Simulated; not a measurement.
Mg$_{2}$P$_{2}$O$_{7}$, a known structure type with other elements, at an estimated volume

```yaml
crystal:
  lattice:
    - [-4.71318, 0.00000, 0.00000]
    - [-0.75393, -4.44126, 3.37566]
    - [-0.75393, 4.44126, 3.37566]
  atoms:
    - { symbol: Mg, position: [0.50000, 0.30740, 0.69260] }
    - { symbol: Mg, position: [0.50000, 0.69260, 0.30740] }
    - { symbol: P, position: [0.08800, 0.21300, 0.21300] }
    - { symbol: P, position: [0.91200, 0.78700, 0.78700] }
    - { symbol: O, position: [0.78600, 0.36900, 0.36900] }
    - { symbol: O, position: [0.21400, 0.63100, 0.63100] }
    - { symbol: O, position: [0.27200, 0.07700, 0.37300] }
    - { symbol: O, position: [0.72800, 0.62700, 0.92300] }
    - { symbol: O, position: [0.72800, 0.92300, 0.62700] }
    - { symbol: O, position: [0.27200, 0.37300, 0.07700] }
    - { symbol: O, position: [0.00000, 0.00000, 0.00000] }
```

The numbers come from plane-wave PAW DFT: r2SCAN, no spin polarisation, 500 eV, 6×5×5 Γ-centred k points, methfessel-paxton occupations (width 0.2031 eV). Nothing was relaxed.

(1) Where is the largest force?

(2) Is there a gap, and of what kind?

(3) What is the formation energy?

(4) Is the cell too large or too small?

Origin: a known structure type with other elements, at an estimated volume, so it need not be a known compound. Caveats: atoms or cell far from equilibrium; wide smearing.

Results:

(1) The largest is on O7 (and as large on other atoms): 1.77 eV/Å, components (0.90, -1.47, -0.40). It makes 10° with the line to a nearest neighbour, P3 at 1.59 Å, pointing towards it.

(2) The gap is 4.72 eV, indirect (the least direct gap found is 4.98 eV).

(3) -2.61 eV an atom against the elements' usual phases (free molecules for gases, crystals otherwise, with no correction for O₂ or N₂), so it is bound against them; other compounds may still compete. Relaxing would lower it.

(4) The pressure is -21.0 GPa (compression positive), so with the atoms held at these fractions the cell would first shrink; the forces are large, so a full relaxation may end otherwise. The principal stresses -23.4, -23.3, -16.2 GPa differ, so its shape would change too.

Timing: the run behind this (11 atoms in its input) needed 33 s of wall time on one thread (processor not recorded). The program was a development build.
